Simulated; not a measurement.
RbH in the CsCl structure, relaxed with r2SCAN: 5 runs in a PAW code, each a calculation of independent-particle optics. The symmetry is Pm-3m (No. 221, cubic); conventional cell a = 3.568 Å, 22.72 Å³ an atom. Around Rb lie 8 H at 3.09 Å; around H lie 8 Rb at 3.09 Å. Note: simulated data, non-magnetic, for a generated structure that need not be the stable one.

```
Rb H
1.0
     3.56842    0.00000    0.00000
     0.00000    3.56842    0.00000
     0.00000    0.00000    3.56842
Rb H
1 1
Direct
  0.00000 0.00000 0.00000
  0.50000 0.50000 0.50000
```

On meshes this coarse, single peaks can be features of the mesh. No local fields, no excitons; the zone sum runs over the cells of the mesh, and ε∞ includes the bands left out of the spectrum. Up to four peaks are listed, those above 15 % of the tallest and inside the complete range; the four can differ from row to row. Rows marked drawn have settings drawn at random (some not listed).

```
functional  k mesh  broadening (eV)    scissors (eV)  range (eV)  settings  direct gap on the mesh before scissors (eV)  ε∞ xx  ε∞ yy  ε∞ zz  complete up to (eV)  tallest peaks of mean ε₂ (eV)
       PBE   6×6×6              0.1             0.00        0–15    chosen                                         3.24   3.35   3.35   3.35                 15.0            5.40 7.70 8.15 8.95
    r2SCAN   6×6×6              0.1             0.00        0–15    chosen                                         3.81   3.03   3.03   3.03                 15.0            5.95 8.30 8.75 9.60
       PBE   6×6×6              0.1  1.07 (to HSE06)        0–15    chosen                                         3.24   3.03   3.03   3.03                 15.0           6.45 8.80 9.20 10.05
    PBEsol   6×6×6             0.25             0.30      0.5–15     drawn                                         3.04   3.40   3.40   3.40                 15.0           5.50 7.85 9.10 13.90
    r2SCAN   6×6×6             0.05             0.30        0–30     drawn                                         3.81   2.96   2.96   2.96                 30.0         6.20 16.60 17.20 21.20
```

The fundamental gap is indirect (2.37 eV with PBE on 6×6×6); the table holds the direct one.

Time and hardware: 5 timed runs behind this (inputs of 2 atoms) took 1.6 to 4 s of wall time each (median 1.7 s), on 4 threads of Arm Neoverse V2. Launch command: `dft run input.yaml --threads 4 --pin off --max-ram 3686MiB --backend cpu --events-out ev --progress --plain --runs-dir out`. The hosts were shared, so the times are rough. The program was a development build.
